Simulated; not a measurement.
Input

```yaml
crystal:
  lattice:
    - [14.0, 0.0, 0.0]
    - [0.0, 14.4, 0.0]
    - [0.0, 0.0, 14.8]
  atoms:
    - { symbol: Co, position: [0.5, 0.5, 0.5], spin: 3.0 }
  symmetry: { detect: false, time_reversal: true }
hamiltonian:
  xc: r2scan
  pseudopotentials:
    kind: paw
    paw:
      Co: "pseudopotentials/Co.paw"
basis:
  ecutwfc: 500
  fft_grid_basis: typed
kpoints:
  mp_grid: { grid: [1, 1, 1], shift: [0, 0, 0] }
magnetization:
  spin_polarized: true
scf:
  occupations: { method: fermi_dirac, width: 0.01 }
```

and its output:

```
Engine: dft, aarch64-unknown-linux-gnu
Pseudopotentials: kind: paw
Pseudopotential: Co, paw, valence charge 17, recommended cutoff 500 eV (meta_gga) 
Functional definition: r2SCAN
  parameter k0 = 0.174
  parameter k1 = 0.065
  parameter a1 = 4.9479
  exchange = r2scan_x(k0 = k0, k1 = k1, a1 = a1)
  correlation = r2scan_c
Crystal: 1 atoms, lattice volume = 2983.680 Å³
Basis set: ecut = 500 eV, 75747 PW (Γ), exchange–correlation on 432×432×432 points (64 copies of the dense FFT grid, shifted against one another)
Bands: 14, of which v1, the nominal top of the filled ones, is band 9 counted from 1 (8 counted from 0)
Symmetry: 1 space group operations
k-points: 1
Non-local potential: Co, projectors of the file, l = 0: 3, l = 1: 2, l = 2: 3, l = 3: 1
PAW form: soft (Blöchl's): semilocal exchange-correlation on the pseudo side does not see the compensation charge
PAW frozen core: Co, regenerated for the run's functional (the file was generated under x = pbe(κ = 0.804, μ = 0.2195149727645171), c = pbe(β = 0.06672455060314922))
PAW one-centre angular grid: Co, 590 points (default); XC on 160 Gauss nodes
Initial density: superposition of atomic densities (neutral atoms: chi_scale 0, normalization atom)
Starting moments: Σ|m| = 3 μB on 1 of 1 site
Initial wavefunctions: pseudopotential atomic-orbital guess
Functional: x = r2scan, c = r2scan; τ floored in thin density (d = 2e-4 eV/Å³)
SCF iter   1: F=—  HF=-5125.078738 eV  |F-HF|=—  |Δ(HF+E_count)|=         —  Δρ=4.00e-3 (↑2.72e-3 ↓4.00e-3)  dr2=9.31e-1  dr2_τ=2.64e-3  dr2_m=1.54e-2  M=3.000 μB ∫|m|=3.001 μB  β_m=1.00  ethr=3.10e-3  ⟨swp⟩=7.0  Hψ=202  notcnv=0
Mixer restart at iter 1: flushing history
SCF iter   2: F=—  HF=-5125.160055 eV  |F-HF|=—  |Δ(HF+E_count)|=   8.13e-2  Δρ=5.78e-4 (↑5.78e-4 ↓3.42e-4)  dr2=3.13e-2  dr2_τ=3.38e-3  dr2_m=1.09e-3  M=3.000 μB ∫|m|=3.008 μB  β_m=1.00  ethr=3.10e-3  ⟨swp⟩=4.0  Hψ=79  notcnv=0  κ⁻¹=1.0e0(r=1)
SCF iter   3: F=—  HF=-5127.829993 eV  |F-HF|=—  |Δ(HF+E_count)|=         —  Δρ=6.92e-3 (↑2.56e-4 ↓6.92e-3)  dr2=2.44e-1  dr2_τ=1.46e-2  dr2_m=3.27e-1  M=3.000 μB ∫|m|=3.065 μB  β_m=1.00  ethr=1.84e-4  ⟨swp⟩=6.0  Hψ=74  notcnv=0  κ⁻¹=1.0e0(r=1)
SCF iter   4: F=—  HF=-5126.681485 eV  |F-HF|=—  |Δ(HF+E_count)|=    1.15e0  Δρ=9.04e-4 (↑2.34e-4 ↓9.04e-4)  dr2=1.95e-2  dr2_τ=6.19e-4  dr2_m=7.70e-3  M=3.000 μB ∫|m|=3.107 μB  β_m=1.00  ethr=2.94e-4  ⟨swp⟩=6.0  Hψ=90  notcnv=0  defer=1  κ⁻¹=1.0e0(r=1)
SCF iter   5: F=—  HF=-5126.724353 eV  |F-HF|=—  |Δ(HF+E_count)|=   4.29e-2  Δρ=8.90e-4 (↑1.92e-4 ↓8.90e-4)  dr2=2.78e-2  dr2_τ=2.87e-4  dr2_m=4.27e-3  M=3.000 μB ∫|m|=3.117 μB  β_m=1.00  ethr=1.15e-4  ⟨swp⟩=6.0  Hψ=95  notcnv=0  defer=1  κ⁻¹=1.6e-2(r=2)
SCF iter   6: F=—  HF=-5126.731601 eV  |F-HF|=—  |Δ(HF+E_count)|=   7.25e-3  Δρ=7.67e-4 (↑2.16e-4 ↓7.67e-4)  dr2=2.32e-2  dr2_τ=1.87e-4  dr2_m=2.97e-3  M=3.000 μB ∫|m|=3.120 μB  β_m=1.00  ethr=1.15e-4  ⟨swp⟩=4.0  Hψ=55  notcnv=0  defer=1  κ⁻¹=6.0e-4(r=3)
SCF iter   7: F=—  HF=-5126.751076 eV  |F-HF|=—  |Δ(HF+E_count)|=   1.95e-2  Δρ=2.53e-4 (↑2.08e-4 ↓2.53e-4)  dr2=3.66e-3  dr2_τ=6.31e-5  dr2_m=2.04e-4  M=3.000 μB ∫|m|=3.127 μB  β_m=1.00  ethr=1.15e-4  ⟨swp⟩=5.0  Hψ=73  notcnv=0  defer=1  κ⁻¹=1.4e-4(r=4)
SCF iter   8: F=—  HF=-5126.759236 eV  |F-HF|=—  |Δ(HF+E_count)|=   8.16e-3  Δρ=3.17e-4 (↑1.17e-4 ↓3.17e-4)  dr2=2.34e-3  dr2_τ=2.77e-5  dr2_m=5.30e-4  M=3.000 μB ∫|m|=3.119 μB  β_m=1.00  ethr=2.15e-5  ⟨swp⟩=4.5  Hψ=84  notcnv=0  defer=1  κ⁻¹=3.0e-5(r=5)
SCF iter   9: F=—  HF=-5126.761367 eV  |F-HF|=—  |Δ(HF+E_count)|=   2.13e-3  Δρ=3.34e-4 (↑1.18e-4 ↓3.34e-4)  dr2=2.47e-3  dr2_τ=2.56e-5  dr2_m=6.49e-4  M=3.000 μB ∫|m|=3.117 μB  β_m=1.00  ethr=1.37e-5  ⟨swp⟩=3.0  Hψ=46  notcnv=0  defer=1  κ⁻¹=3.7e-6(r=6)
SCF iter  10: F=—  HF=-5126.769046 eV  |F-HF|=—  |Δ(HF+E_count)|=   7.68e-3  Δρ=3.43e-4 (↑1.10e-4 ↓3.43e-4)  dr2=2.64e-3  dr2_τ=2.64e-5  dr2_m=6.72e-4  M=3.000 μB ∫|m|=3.109 μB  β_m=1.00  ethr=1.37e-5  ⟨swp⟩=4.5  Hψ=67  notcnv=0  defer=1  κ⁻¹=1.5e-6(r=7)
SCF iter  11: F=—  HF=-5126.803510 eV  |F-HF|=—  |Δ(HF+E_count)|=   3.45e-2  Δρ=2.26e-4 (↑1.47e-4 ↓2.26e-4)  dr2=1.38e-3  dr2_τ=4.70e-5  dr2_m=4.33e-4  M=3.000 μB ∫|m|=3.071 μB  β_m=1.00  ethr=1.37e-5  ⟨swp⟩=7.0  Hψ=113  notcnv=0  defer=1  κ⁻¹=1.2e-6(r=8)
SCF iter  12: F=—  HF=-5126.793637 eV  |F-HF|=—  |Δ(HF+E_count)|=   9.87e-3  Δρ=4.67e-4 (↑7.25e-5 ↓4.67e-4)  dr2=6.06e-3  dr2_τ=5.60e-5  dr2_m=1.19e-3  M=3.000 μB ∫|m|=3.075 μB  β_m=1.00  ethr=8.10e-6  ⟨swp⟩=6.5  Hψ=102  notcnv=0  defer=3  κ⁻¹=1.8e-5(r=8)
SCF iter  13: F=—  HF=-5126.805467 eV  |F-HF|=—  |Δ(HF+E_count)|=   1.18e-2  Δρ=3.41e-4 (↑5.96e-5 ↓3.41e-4)  dr2=3.26e-3  dr2_τ=3.42e-5  dr2_m=6.51e-4  M=3.000 μB ∫|m|=3.059 μB  β_m=1.00  ethr=8.10e-6  ⟨swp⟩=5.0  Hψ=76  notcnv=0  defer=3  κ⁻¹=2.1e-5(r=8)
SCF iter  14: F=—  HF=-5126.811550 eV  |F-HF|=—  |Δ(HF+E_count)|=   6.08e-3  Δρ=6.29e-5 (↑4.08e-5 ↓6.29e-5)  dr2=1.26e-4  dr2_τ=5.96e-6  dr2_m=2.85e-5  M=3.000 μB ∫|m|=3.043 μB  β_m=1.00  ethr=8.10e-6  ⟨swp⟩=6.0  Hψ=96  notcnv=0  defer=3  κ⁻¹=2.0e-5(r=8)
SCF iter  15: F=—  HF=-5126.811323 eV  |F-HF|=—  |Δ(HF+E_count)|=   2.28e-4  Δρ=6.29e-5 (↑2.10e-5 ↓6.29e-5)  dr2=7.87e-5  dr2_τ=1.56e-6  dr2_m=2.08e-5  M=3.000 μB ∫|m|=3.049 μB  β_m=1.00  ethr=7.42e-7  ⟨swp⟩=5.5  Hψ=81  notcnv=0  defer=3  κ⁻¹=3.9e-5(r=8)
SCF iter  16: F=—  HF=-5126.811083 eV  |F-HF|=—  |Δ(HF+E_count)|=   2.40e-4  Δρ=8.44e-5 (↑2.29e-5 ↓8.44e-5)  dr2=2.23e-4  dr2_τ=1.50e-6  dr2_m=3.09e-5  M=3.000 μB ∫|m|=3.048 μB  β_m=1.00  ethr=4.63e-7  ⟨swp⟩=6.0  Hψ=78  notcnv=0  defer=3  κ⁻¹=5.2e-5(r=8)
SCF iter  17: F=—  HF=-5126.811304 eV  |F-HF|=—  |Δ(HF+E_count)|=   2.21e-4  Δρ=7.36e-5 (↑2.31e-5 ↓7.36e-5)  dr2=1.90e-4  dr2_τ=2.42e-6  dr2_m=2.42e-5  M=3.000 μB ∫|m|=3.043 μB  β_m=1.00  ethr=4.63e-7  ⟨swp⟩=4.5  Hψ=76  notcnv=0  defer=3  κ⁻¹=3.1e-5(r=8)
SCF iter  18: F=—  HF=-5126.811522 eV  |F-HF|=—  |Δ(HF+E_count)|=   2.18e-4  Δρ=1.71e-5 (↑4.51e-6 ↓1.71e-5)  dr2=8.37e-6  dr2_τ=7.10e-8  dr2_m=1.57e-6  M=3.000 μB ∫|m|=3.045 μB  β_m=1.00  ethr=4.63e-7  ⟨swp⟩=5.0  Hψ=79  notcnv=0  defer=3  κ⁻¹=8.1e-6(r=8)
SCF iter  19: F=—  HF=-5126.811517 eV  |F-HF|=—  |Δ(HF+E_count)|=   4.70e-6  Δρ=2.78e-5 (↑7.53e-6 ↓2.78e-5)  dr2=2.43e-5  dr2_τ=1.50e-7  dr2_m=3.16e-6  M=3.000 μB ∫|m|=3.043 μB  β_m=1.00  ethr=4.92e-8  ⟨swp⟩=3.5  Hψ=71  notcnv=0  defer=3  κ⁻¹=2.9e-6(r=8)
SCF iter  20: F=—  HF=-5126.811540 eV  |F-HF|=—  |Δ(HF+E_count)|=   2.24e-5  Δρ=2.11e-5 (↑6.88e-6 ↓2.11e-5)  dr2=1.53e-5  dr2_τ=8.11e-8  dr2_m=1.65e-6  M=3.000 μB ∫|m|=3.045 μB  β_m=1.00  ethr=4.92e-8  ⟨swp⟩=4.0  Hψ=80  notcnv=0  defer=3  κ⁻¹=3.5e-6(r=8)
SCF iter  21: F=—  HF=-5126.811546 eV  |F-HF|=—  |Δ(HF+E_count)|=   6.21e-6  Δρ=1.70e-5 (↑4.08e-6 ↓1.70e-5)  dr2=8.55e-6  dr2_τ=5.01e-8  dr2_m=1.25e-6  M=3.000 μB ∫|m|=3.045 μB  β_m=1.00  ethr=4.92e-8  ⟨swp⟩=3.0  Hψ=48  notcnv=0  defer=3  κ⁻¹=3.5e-6(r=8)
SCF iter  22: F=—  HF=-5126.811557 eV  |F-HF|=—  |Δ(HF+E_count)|=   1.14e-5  Δρ=3.49e-6 (↑1.70e-6 ↓3.49e-6)  dr2=1.81e-7  dr2_τ=5.76e-9  dr2_m=6.12e-8  M=3.000 μB ∫|m|=3.044 μB  β_m=1.00  ethr=4.92e-8  ⟨swp⟩=3.5  Hψ=64  notcnv=0  defer=3  κ⁻¹=1.6e-6(r=8)
SCF iter  23: F=—  HF=-5126.811547 eV  |F-HF|=—  |Δ(HF+E_count)|=   1.02e-5  Δρ=2.41e-6 (↑1.40e-6 ↓2.41e-6)  dr2=1.43e-7  dr2_τ=2.82e-9  dr2_m=9.32e-9  M=3.000 μB ∫|m|=3.044 μB  β_m=1.00  ethr=1.06e-9  ⟨swp⟩=4.0  Hψ=87  notcnv=0  defer=3  κ⁻¹=1.9e-6(r=8)
SCF iter  24: F=—  HF=-5126.811574 eV  |F-HF|=—  |Δ(HF+E_count)|=   2.74e-5  Δρ=2.19e-6 (↑1.22e-6 ↓2.19e-6)  dr2=1.41e-7  dr2_τ=2.38e-9  dr2_m=8.85e-9  M=3.000 μB ∫|m|=3.044 μB  β_m=1.00  ethr=8.41e-10  ⟨swp⟩=4.5  Hψ=80  notcnv=0  defer=3  κ⁻¹=2.0e-6(r=8)
SCF iter  25: F=—  HF=-5126.811579 eV  |F-HF|=—  |Δ(HF+E_count)|=   4.43e-6  Δρ=1.31e-6 (↑8.85e-7 ↓1.31e-6)  dr2=2.78e-8  dr2_τ=1.21e-9  dr2_m=2.95e-9  M=3.000 μB ∫|m|=3.044 μB  β_m=1.00  ethr=8.27e-10  ⟨swp⟩=3.0  Hψ=66  notcnv=0  defer=3  κ⁻¹=2.7e-6(r=8)
SCF iter  26: F=-5126.811584 eV  HF=-5126.811582 eV  |F-HF|=2.67e-6  |Δ(HF+E_count)|=   2.87e-6  Δρ=1.39e-6 (↑4.97e-7 ↓1.39e-6)  dr2=3.03e-8  dr2_τ=6.49e-10  dr2_m=9.11e-9  M=3.000 μB ∫|m|=3.044 μB  ethr=1.63e-10  ⟨swp⟩=1.0  Hψ=114  notcnv=0
SCF 1 converged in 26 iterations: F = -5126.811584 eV  dr2 = 3.03e-8
```

The calculation hadn't finished when its time ran out.

The run behind this was stopped at its time limit after 19 min of wall time on 4 threads of Arm Neoverse V1, with a peak memory of 5.7 GiB. The command was `dft run input.yaml --threads 4 --pin off --max-ram 10240MiB --backend cpu --events-out ev --progress --plain --runs-dir out`. The host was shared with other jobs. The program was a development build.
